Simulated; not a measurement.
# Infrared modes and screening in CsBr (rocksalt)

Perturbation theory with PBEsol in a PAW code on the PBEsol cell, ground state and force constants on a 6×6×6 mesh. No spin polarisation. The prototype was imposed, so other structures may be more stable.

It is cubic, Fm-3m (No. 225); a = 7.194 Å in the conventional setting, 46.53 Å³ an atom. Cs is surrounded by 6 Br at 3.60 Å; Br is surrounded by 6 Cs at 3.60 Å.

```cif
data_structure
_symmetry_space_group_name_H-M 'Fm-3m'
_symmetry_Int_Tables_number 225
_cell_length_a 7.1935
_cell_length_b 7.1935
_cell_length_c 7.1935
_cell_angle_alpha 90.000
_cell_angle_beta 90.000
_cell_angle_gamma 90.000
_cell_volume 372.25
loop_
_atom_site_label
_atom_site_type_symbol
_atom_site_symmetry_multiplicity
_atom_site_Wyckoff_symbol
_atom_site_fract_x
_atom_site_fract_y
_atom_site_fract_z
_atom_site_occupancy
Cs1 Cs 4 a 0.00000 0.00000 0.00000 1
Br1 Br 4 b 0.50000 0.00000 0.00000 1
```

Optical modes without the longitudinal term:

| ω (cm⁻¹) | degeneracy | IR intensity, summed over the level ((D/Å)²/amu) |
| --- | --- | --- |
| 72 | 3 | 2.12 |

The optical mode at Γ lies at 72 cm⁻¹ without the longitudinal term. With the long-range field the highest mode reaches 106 cm⁻¹.

The electronic dielectric tensor ε∞ is 2.65 in all directions. With the ions relaxed, ε⁰ is 5.8 in all directions. Born charges, averaged over directions: Cs +1.24, Br -1.24 e.

With one polar mode in a cubic crystal the Lyddane-Sachs-Teller relation applies: (ω_LO/ω_TO)² = (106.4/72.2)² = 2.173, and ε⁰/ε∞ = 5.767/2.655 = 2.172. The refractive index √ε∞ is 1.63.

For comparison, on the r2SCAN cell the mean ε∞ is 2.45 with r2SCAN (ground state on 6×6×6; least gap 4.91 eV), 2.55 with PBE (ground state on 6×6×6; least gap 4.35 eV).

Spin-orbit coupling is left out.

Run times: 8 timed runs behind this needed 3.1 to 29 s of wall time each (median 8.6 s), on 2 threads (processor not recorded). Of these: PBE band structure (2 atoms), 3.1 s; r2SCAN single point (2 atoms), 5.4 s; PBE relaxation (2 atoms), 5.7 s; PBEsol relaxation (2 atoms), 6.4 s; r2SCAN relaxation (2 atoms), 15 s; PBEsol phonon run, 16 s. Each time covers all that its run computed. The program was a development build.
